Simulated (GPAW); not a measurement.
# HgS (P-6m2) in GPAW: single point with PBE

Aim: the single point of HgS with PBE.

Everything below comes from runs of GPAW 26.7.0. Logs are shortened: lines on timing, memory, paths and dates and some standing lists are left out, and cuts for length are marked. The log counts tension as positive stress, the text compression.

### Step 1. The structure

It takes space group P-6m2 (No. 187, hexagonal). Conventional cell: a = 3.842 Å, b = 3.842 Å, c = 3.492 Å, α = 90.00°, β = 90.00°, γ = 120.00°. Hg (site symmetry -6m2) is surrounded by 6 S at 2.82 Å. Around S (site symmetry -6m2) lie 6 Hg at 2.82 Å.

The cell was built by a generator and needn't be a form met in nature.

### Step 2. Single point, PBE

run.py reads:

```python
from ase.io import read
from gpaw import PW
from gpaw.dft import DFT

atoms = read('HgS.xyz')

dft = DFT(atoms,
          mode=PW(600),
          xc='PBE',
          kpts={'size': (8, 8, 8), 'gamma': True},
          occupations={'name': 'fermi-dirac', 'width': 0.05},
          nbands=18,
          convergence={'density': 1e-05, 'energy': 1e-05},
          maxiter=150,
          txt='gpaw.txt')
print(f'Energy: {dft.calculate_energy():.6f} eV')
print('Forces (eV/A):')
print(dft.calculate_forces().round(4))
print('Stress (eV/A^3):', dft.calculate_stress().round(6))
dft.write_gpw_file('gs.gpw')
```

HgS.xyz reads:

```xyz
2
Lattice="3.8423687367 0.0000000000 0.0000000000 -1.9211843683 3.3275889367 0.0000000000 0.0000000000 0.0000000000 3.4917800000" Properties=species:S:1:pos:R:3 pbc="T T T"
Hg     0.0000000000      0.0000000000      0.0000000000
S     -0.0000000002      2.2183926246      1.7458900000
```

Potentials or basis: GPAW PAW data sets (gpaw-data 1.2.1), pw.

Run with:

```
OMP_NUM_THREADS=1 python run.py
```

gpaw.txt:

```text
Diagonalizing LCAO Hamiltonian
Converting LCAO to pw mode

         S

       Hg

Atoms  # Å, Bohr magnetons
|   | symbol |         x |        y |        z |    initial magnetic moments |
|---|--------|-----------|----------|----------|-----------------------------|
| 0 |     Hg |  0.000000 | 0.000000 | 0.000000 | ( 0.0000,  0.0000,  0.0000) |
| 1 |      S | -0.000000 | 2.218393 | 1.745890 | ( 0.0000,  0.0000,  0.0000) |

Unit cell  # Å
| periodic |         x |        y |        z |  lengths |     angles |
|----------|-----------|----------|----------|----------|------------|
|      yes |  3.842369 | 0.000000 | 0.000000 | 3.842369 |  90.000000 |
|      yes | -1.921184 | 3.327589 | 0.000000 | 3.842369 |  90.000000 |
|      yes |  0.000000 | 0.000000 | 3.491780 | 3.491780 | 120.000000 |

Number of symmetries: 12
Symmetry operations  # r_c * U_cc + t_c -> r_c
|    | kind |            matrix            |
|----|------|------------------------------|
|  0 |  σ   |  1, 1, 0,  0,-1, 0,  0, 0, 1 |
|  1 |  C2  |  1, 1, 0,  0,-1, 0,  0, 0,-1 |
|  2 |  E   |  1, 0, 0,  0, 1, 0,  0, 0, 1 |
|  3 |  σ   |  1, 0, 0,  0, 1, 0,  0, 0,-1 |
|  4 |  C3  |  0, 1, 0, -1,-1, 0,  0, 0, 1 |
|  5 |  S3  |  0, 1, 0, -1,-1, 0,  0, 0,-1 |
|  6 |  σ   |  0,-1, 0, -1, 0, 0,  0, 0, 1 |
|  7 |  C2  |  0,-1, 0, -1, 0, 0,  0, 0,-1 |
|  8 |  σ   | -1, 0, 0,  1, 1, 0,  0, 0, 1 |
|  9 |  C2  | -1, 0, 0,  1, 1, 0,  0, 0,-1 |
| 10 |  C3  | -1,-1, 0,  1, 0, 0,  0, 0, 1 |
| 11 |  S3  | -1,-1, 0,  1, 0, 0,  0, 0,-1 |

BZ-sampling:
  Number of BZ points: 512
  Number of IBZ points: 50

  Monkhorst-Pack size: [8, 8, 8]
  Monkhorst-Pack shift: [0.0625, 0.0625, 0.0625]

K-points  # in reciprocal-cell coordinates
|     |                                coordinates |     weight |
|-----|--------------------------------------------|------------|
|   0 | (  0.00000000,   0.00000000,   0.00000000) | 0.00195312 |
|   1 | (  0.00000000,   0.00000000,   0.12500000) | 0.00390625 |
|   2 | (  0.00000000,   0.00000000,   0.25000000) | 0.00390625 |
|   3 | (  0.00000000,   0.00000000,   0.37500000) | 0.00390625 |
|   4 | (  0.00000000,   0.00000000,   0.50000000) | 0.00195312 |
|   5 | (  0.12500000,   0.00000000,   0.00000000) | 0.01171875 |
|   6 | (  0.12500000,   0.00000000,   0.12500000) | 0.02343750 |
|   7 | (  0.12500000,   0.00000000,   0.25000000) | 0.02343750 |
|   8 | (  0.12500000,   0.00000000,   0.37500000) | 0.02343750 |
|   9 | (  0.12500000,   0.00000000,   0.50000000) | 0.01171875 |
| ... |                                            |            |
|  49 | (  0.50000000,   0.50000000,   0.50000000) | 0.00585938 |

Plane wave coefficients: 1508
Cutoff: 600.0 eV

Spin-components: 1 (collinear spins)
Bands:           18
Projectors:      11
Spin-degeneracy: 2
Datatype:        complex128

Parallelization:
  kpt:    1
  domain: 1
  band:   1

Density:
  Valence electrons: 24.0
  Components: 1
  Grid points: [24 24 20]
  Charge: 0.0  # |e|

Potential:
  Grid points: [24 24 20]

species:
  Hg:
    name:    Mercury
    Z:       80.0
    valence: 18
    core:    62
    charge:  0.0  # [|e|]
    compensation charges:
      type: gauss
      rc: 0.41  # [Å]
      lmax: 2
    cutoffs:
      filter: 2.17  # [Å]
      core: 2.06  # [Å]
    projectors
    | kind |    occ | energy [eV] | rcut [Å] |
    |------|--------|-------------|----------|
    |   6s |  2.000 |      -6.783 |    1.307 |
    |   5p |  6.000 |     -66.572 |    1.291 |
    |   6p |  0.000 |      -1.056 |    1.291 |
    |   5d | 10.000 |      -9.891 |    1.302 |
    |    s |        |      20.429 |    1.307 |
    |    d |        |      17.320 |    1.302 |

    Using partial waves for Hg as LCAO basis

  S:
    name:    Sulfur
    Z:       16.0
    valence: 6
    core:    10
    charge:  0.0  # [|e|]
    compensation charges:
      type: gauss
      rc: 0.24  # [Å]
      lmax: 2
    cutoffs:
      filter: 1.77  # [Å]
      core: 1.66  # [Å]
    projectors
    | kind |    occ | energy [eV] | rcut [Å] |
    |------|--------|-------------|----------|
    |   3s |  2.000 |     -17.254 |    0.974 |
    |   3p |  4.000 |      -7.008 |    0.979 |
    |    s |        |       9.957 |    0.974 |
    |    p |        |      20.203 |    0.979 |
    |    d |        |       0.000 |    0.900 |

    Using partial waves for S as LCAO basis

Reference energy: -544013.398625  # eV

eigensolver:
  PPCG
  Converge bands: occupied
  niter=2

density mixing:
  MSR1-Mixer
  Pratt-step length: 0.05
  Maximum mixing coefficient: 0.75
  Old densities: 10
  SVD Regularization: 0.005
  Good broyden scale: 1.0
  Trust region scale: 1.0
  Backstep threshold: 4.0
  History deletion threshold: 6.0
  Fourier metric: weight=20.0, sigma=0.015

occupation numbers:
  Fermi-Dirac:
    width: 0.0500  # eV

poisson solver:
  ecut: 4800.0  # eV

xc functional:
  name: PBE with 2 nearest neighbor stencil

convergence criteria:
- Maximum integral of absolute [dens]ity change: 1e-05 electrons / valence electron
- Maximum [total energy] change in last 3 cyles: 1e-05 eV / valence electron
- Maximum integral of absolute [eigenst]ate change: 4e-08 eV^2 / valence electron
maximum number of iterations: 150

SCF iterations
|iter     | |      energy | eigst |  dens |
|---------|-|-------------|-------|-------|
|iter:   1| |   -5.057359 | -0.18 |       |
|iter:   2| |   -4.933017 | -2.09 | -1.24 |
|iter:   3| |   -4.623335 | -1.77 | -1.29 |
|iter:   4| |   -4.640676 | -2.78 | -1.82 |
|iter:   5| |   -4.647315 | -3.10 | -2.22 |
|iter:   6| |   -4.647856 | -4.47 | -3.15 |
|iter:   7| |   -4.647931 | -5.28 | -3.68 |
|iter:   8| |   -4.647940c| -6.51 | -4.26 |
|iter:   9| |   -4.647940c| -7.96c| -4.91 |
|iter:  10| |   -4.647940c| -8.31c| -5.60c|
SCF steps: 10
Energy contributions relative to reference atoms: (reference = -544013.398625)

Energy contributions:
  Kinetic:          28.097947
  Coulomb:         -22.962948
  Zero:             -2.118686
  External:          0.000000
  Xc:               -7.660535
  Entropy:          -0.007438
  Spinorbit:         0.000000
  ----------------------------
  Free energy:      -4.651659
  Extrapolated:     -4.647940

Forces  # eV/Ang
|       x |       y |       z |
|---------|---------|---------|
| 0.00000 | 0.00000 | 0.00000 |  # Hg   0
| 0.00000 | 0.00000 | 0.00000 |  # S    1

Stress tensor  # eV/Ang^3
|         x |         y |        z |
|-----------|-----------|----------|
| -0.003070 |  0.000000 | 0.000000 |
|  0.000000 | -0.003070 | 0.000000 |
|  0.000000 |  0.000000 | 0.000231 |

Writing to gs.gpw (mode='')

  __  _  _
 | _ |_)|_||  |
 |__||  | ||/\| - 26.7.0

Input parameters:
  mode=PW(ecut=600.0),
  convergence={'density': 1e-05, 'energy': 1e-05},
  kpts=MonkhorstPack(size=(8, 8, 8), gamma=True),
  maxiter=150,
  nbands=18,
  occupations=Occupations(name='fermi-dirac', width=0.05),
  xc=XC(name='PBE')
# Writing to gs.gpw (mode='')
```

stdout:

```text
Energy: -4.647940 eV
Forces (eV/A):
[[0. 0. 0.]
 [0. 0. 0.]]
Stress (eV/A^3): [-0.00307  -0.00307   0.000231  0.        0.        0.      ]
```

It took 12 s on 1 thread of Intel Xeon 6975P-C (Granite Rapids), shared host; peak memory 0.17 GiB.

Results:

```yaml
Free_energy: -4.6517 eV
Pressure: 0.3 GPa
Band_gap_on_the_k_mesh: none (metal or under the smearing width)
```

Stress tensor (GPa, compression positive):
```
 0.49  0.00  0.00
 0.00  0.49  0.00
 0.00  0.00 -0.04
```

The run has no spin-orbit coupling, so splittings on Hg are missing.
